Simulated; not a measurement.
**Relaxing zirconium (omega (AlB2-type))**

All numbers below come from an electronic-structure code, DFT, r2SCAN, plane waves (500 eV) with PAW, scalar-relativistic. (PAW data from PBE, frozen cores regenerated.)

k-point mesh 7×7×10, Fermi-Dirac smearing 0.1 eV, no spin polarisation. Cell and atoms relax.

Starting structure:

```
Zr
1.0
     5.08599    0.00000    0.00000
    -2.54300    4.40460    0.00000
     0.00000    0.00000    3.11771
Zr
3
Direct
  0.00000 0.00000 0.00000
  0.33333 0.66667 0.50000
  0.66667 0.33333 0.50000
```

Problem. What cell does the relaxation end in?

Solution. P6/mmm with a = 5.043 Å, c = 3.153 Å (c/a = 0.625); 23.15 Å³ per atom against 23.28 at the start (-0.6 %).

Problem. How much energy does the relaxation gain?

Solution. 3.3 meV per atom.

Cost: the r2SCAN relaxation behind this (3 atoms in its input) needed 84 s on one thread of Intel Xeon Platinum 8259CL (Skylake/Cascade Lake). The host was shared, and the program was a development build.
